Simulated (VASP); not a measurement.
# SiS2 (P-3m1) in VASP: settings compared, part 2 of 2

VASP 6.6.1. Earlier steps stand in the parts before.

### 4 Single point, LDA

File INCAR:

```
SYSTEM = SiS2
PREC = Accurate
ENCUT = 520
EDIFF = 1E-6
ISMEAR = 0
SIGMA = 0.01
LREAL = .False.
LASPH = .True.
NELM = 100
ALGO = Fast
ISIF = 2
LWAVE = .False.
LCHARG = .False.
NBANDS = 15
```

File KPOINTS:

```
regular mesh
0
Gamma
  12 12 4
  0 0 0
```

File POSCAR:

```
SiS2
1.0
    3.2811377179      0.0000000000      0.0000000000
   -1.6405688589      2.8415486170      0.0000000000
    0.0000000000      0.0000000000      5.8925371355
Si S
1 2
Direct
    0.0000000000      0.0000000000      0.0000000000
    0.3333333333      0.6666666667      0.2228893843
    0.6666666667      0.3333333333      0.7771106157
```

Potentials or basis: VASP PAW LDA potentials, release 64 (Si, S).

Started as:

```console
$ cat potpaw_LDA.64/Si/POTCAR potpaw_LDA.64/S/POTCAR > POTCAR
$ mpirun -np 1 vasp_std > vasp.out
```

OUTCAR:

```text
SYSTEM = SiS2
   PREC = Accurate
   ENCUT = 520
   EDIFF = 1E-6
   ISMEAR = 0
   LREAL = .False.
   LASPH = .True.
   NELM = 100
   ISIF = 2

 ion  position               nearest neighbor table
   1  0.000  0.000  0.000-   2 2.31   3 2.31   2 2.31   3 2.31   3 2.31   2 2.31
   2  0.333  0.667  0.223-   1 2.31   1 2.31   1 2.31
   3  0.667  0.333  0.777-   1 2.31   1 2.31   1 2.31

  LATTYP: Found a hexagonal cell.
 ALAT       =     3.2811377179
 C/A-ratio  =     1.7958822951

  Lattice vectors:

 A1 = (   3.2811377179,   0.0000000000,   0.0000000000)
 A2 = (  -1.6405688589,   2.8415486170,   0.0000000000)
 A3 = (   0.0000000000,   0.0000000000,   5.8925371355)

Analysis of symmetry for initial positions (statically):
=====================================================================
 Subroutine PRICEL returns:
 Original cell was already a primitive cell.

 Routine SETGRP: Setting up the symmetry group for a
 hexagonal supercell.

 Subroutine GETGRP returns: Found 12 space group operations
 (whereof 12 operations were pure point group operations)
 out of a pool of 24 trial point group operations.

The static configuration has the point symmetry D_3d.

Analysis of symmetry for dynamics (positions and initial velocities):
=====================================================================
 Subroutine PRICEL returns:
 Original cell was already a primitive cell.

 Routine SETGRP: Setting up the symmetry group for a
 hexagonal supercell.

 Subroutine GETGRP returns: Found 12 space group operations
 (whereof 12 operations were pure point group operations)
 out of a pool of 24 trial point group operations.

The dynamic configuration has the point symmetry D_3d.

 Subroutine INISYM returns: Found 12 space group operations
 (whereof 12 operations are pure point group operations),
 and found     1 'primitive' translations

----------------------------------------------------------------------------------------

                                     Primitive cell

  volume of cell :      54.9391

  direct lattice vectors                    reciprocal lattice vectors
     3.281137718  0.000000000  0.000000000     0.304772334  0.175960389  0.000000000
    -1.640568859  2.841548617  0.000000000     0.000000000  0.351920778  0.000000000
     0.000000000  0.000000000  5.892537135     0.000000000  0.000000000  0.169706185

  length of vectors
     3.281137718  3.281137718  5.892537135     0.351920778  0.351920778  0.169706185

  position of ions in fractional coordinates (direct lattice)
     0.000000000  0.000000000  0.000000000
     0.333333333  0.666666667  0.222889384
     0.666666667  0.333333333  0.777110616

  ion indices of the primitive-cell ions
   primitive index   ion index
                 1           1
                 2           2
                 3           3

----------------------------------------------------------------------------------------

 KPOINTS: regular mesh

Automatic generation of k-mesh.
 Grid dimensions read from file:
 generate k-points for:   12   12    4

 Generating k-lattice:

  Cartesian coordinates                     Fractional coordinates (reciprocal lattice)
[... 44 lines left out ...]
   total plane-waves  NPLWV =  27648
   dimension x,y,z NGX =    24 NGY =   24 NGZ =   48
   dimension x,y,z NGXF=    48 NGYF=   48 NGZF=   96
   ions per type =               1   2
   NGX,Y,Z   is equivalent  to a cutoff of  12.16, 12.16, 13.54 a.u.
   NGXF,Y,Z  is equivalent  to a cutoff of  24.32, 24.32, 27.08 a.u.
 SYSTEM =  SiS2
   PREC   = accura    normal or accurate (medium, high low for compatibility)
   ISTART =      0    job   : 0-new  1-cont  2-samecut
   ICHARG =      2    charge: 1-file 2-atom 10-const
   ISPIN  =      1    spin polarized calculation?
   LNONCOLLINEAR =      F non collinear calculations
   LSORBIT =      F    spin-orbit coupling
   LASPH  =      T    aspherical Exc in radial PAW
   ENCUT  =  520.0 eV  38.22 Ry    6.18 a.u.   6.10  6.10 10.96*2*pi/ulx,y,z
   NELM   =    100;   NELMIN=  2; NELMDL= -5     # of ELM steps
   EDIFF  = 0.1E-05   stopping-criterion for ELM
   LREAL  =      F    real-space projection
   EDIFFG = 0.1E-04   stopping-criterion for IOM
   NSW    =      0    number of steps for IOM
   IBRION =     -1    ionic relax: 0-MD 1-quasi-New 2-CG
   NFREE  =      0    steps in history (QN), initial steepest desc. (CG)
   ISIF   =      2    stress and relaxation
   ISYM   =      2    0-nonsym 1-usesym 2-fastsym
   POTIM  = 0.5000    time-step for ionic-motion
   TEBEG  =    0.0;   TEEND  =   0.0 temperature during run
   PSTRESS=    0.0 pullay stress
   NELECT =      16.0000    total number of electrons
   NUPDOWN=      -1.0000    fix difference up-down
   EMIN   =  10.00;   EMAX   =-10.00  energy-range for DOS
   EFERMI =   0.00;   METHOD = LEGACY
   ISMEAR =     0;   SIGMA  =   0.01  broadening in eV -4-tet -1-fermi 0-gaus
   EFERMI_NEDOS =   21; number of points for ismear=-14 and -15
   IALGO  =     68    algorithm
   IMIX   =      4    mixing-type and parameters
     AMIX     =   0.40;   BMIX     =  1.00
     AMIX_MAG =   1.60;   BMIX_MAG =  1.00
  volume/ion in A,a.u.               =      18.31       123.58
  Fermi-wavevector in a.u.,A,eV,Ry     =   1.085144  2.050626 16.021382  1.177538
  Thomas-Fermi vector in A             =   2.221251
   LORBIT       =      0    0 simple, 1 ext, 2 COOP (PROOUT), +10 PAW based schemes
   GGA     = CA    functional components
   LHFCALC =     F    Hartree Fock is set to
   AEXX    =    0.0000 exact exchange contribution
   IVDW    =     0    specifies the selected vdW correction
   LEPSILON=     F    determine dielectric tensor
   LRPA    =     F    only Hartree local field effects (RPA)
 non-spin polarized calculation
 RMM-DIIS sequential band-by-band and
 Gauss-broadening in eV      SIGMA  =   0.01
  energy-cutoff  :      520.00
  volume of cell :       54.94
 maximum number of plane-waves:      1506
   NGX = 13   NGY = 13   NGZ = 21

 number of electron      15.9999996 magnetization

 Free energy of the ion-electron system (eV)
  ---------------------------------------------------
  ext. energy  EPLUGINS =         0.00000000
  ---------------------------------------------------
  free energy    TOTEN  =       -17.24227068 eV

  energy without entropy =      -17.24227068  energy(sigma->0) =      -17.24227068

 E-fermi :   4.9914     XC(G=0): -10.0631

 val. band max:        4.8730595264   @ k =   0.1667   0.0000   0.0000
 cond. band min:       6.1243839976   @ k =   0.5000   0.0000   0.2500
 fundamental gap:      1.2513244711
 Fermi energy:         4.9913661202

 k-point     1 :       0.0000    0.0000    0.0000
  band No.  band energies     occupation
      1     -10.5168      2.00000
      2      -7.6734      2.00000
      3      -1.1833      2.00000
      4       4.3644      2.00000
      5       4.3644      2.00000
      6       4.4615      2.00000
      7       4.4615      2.00000
      8       4.7274      2.00000
      9       8.5127      0.00000
     10       9.2927      0.00000
     11      10.0878      0.00000
     12      10.0878      0.00000
     13      11.9938      0.00000
     14      13.2687      0.00000
[... 401 lines left out ...]
      2      -7.5128      2.00000
      3      -0.5657      2.00000
      4       1.7965      2.00000
      5       3.1275      2.00000
      6       3.1973      2.00000
      7       4.0181      2.00000
      8       4.8148      2.00000
      9       8.3634      0.00000
     10      10.5598      0.00000
     11      10.8591      0.00000
     12      11.6581      0.00000
     13      11.8769      0.00000
     14      13.4535      0.00000
     15      14.0313      0.00000

 [... further k-points ...]

------------------------ aborting loop because EDIFF is reached ----------------------------------------

  FORCE on cell =-STRESS in cart. coord.  units (eV):
  Direction    XX          YY          ZZ          XY          YZ          ZX
  --------------------------------------------------------------------------------------
  -------------------------------------------------------------------------------------
  Total       -1.0070556     -1.0070556     -0.4484288     -0.0000000      0.0000000      0.0000000
  in kB      -29.3685271    -29.3685271    -13.0774251     -0.0000000      0.0000000      0.0000000
  external PRESSURE =     -23.9381597 kB  Pullay stress =       0.0000000 kB

 VOLUME and BASIS-vectors are now :
 -----------------------------------------------------------------------------
  energy-cutoff  :      520.00
  volume of cell :       54.94
      direct lattice vectors                 reciprocal lattice vectors
     3.281137718  0.000000000  0.000000000     0.304772334  0.175960389  0.000000000
    -1.640568859  2.841548617  0.000000000     0.000000000  0.351920778  0.000000000
     0.000000000  0.000000000  5.892537135     0.000000000  0.000000000  0.169706185

 POSITION                                       TOTAL-FORCE (eV/Angst)
 -----------------------------------------------------------------------------------
      0.00000      0.00000      0.00000         0.000000      0.000000      0.000000
     -0.00000      1.89437      1.31338        -0.000000      0.000000     -0.073705
      1.64057      0.94718      4.57915         0.000000      0.000000      0.073705
 -----------------------------------------------------------------------------------
    total drift:                               -0.000000      0.000000     -0.000000

  FREE ENERGIE OF THE ION-ELECTRON SYSTEM (eV)
  ---------------------------------------------------
  free  energy   TOTEN  =       -17.2422706809 eV

  energy  without entropy=      -17.2422706809  energy(sigma->0) =      -17.24227068
```

It took 85 s on 1 thread of AMD EPYC 7R43 (Zen 3), shared host; peak memory 0.13 GiB.

What came out:

- Free energy: -17.2423 eV
- Pressure: -2.4 GPa
- Largest force: 0.074 eV/Å
- Band gap on the k mesh: 1.25 eV, indirect (least direct gap 1.83 eV)

Forces in eV/Å, atoms in the order of the input:
```
Si   0.000  0.000  0.000
S    0.000  0.000 -0.074
S    0.000  0.000  0.074
```

A k mesh can miss the band edges. Expect the measured gap to be larger: semilocal functionals such as LDA lack the derivative discontinuity.
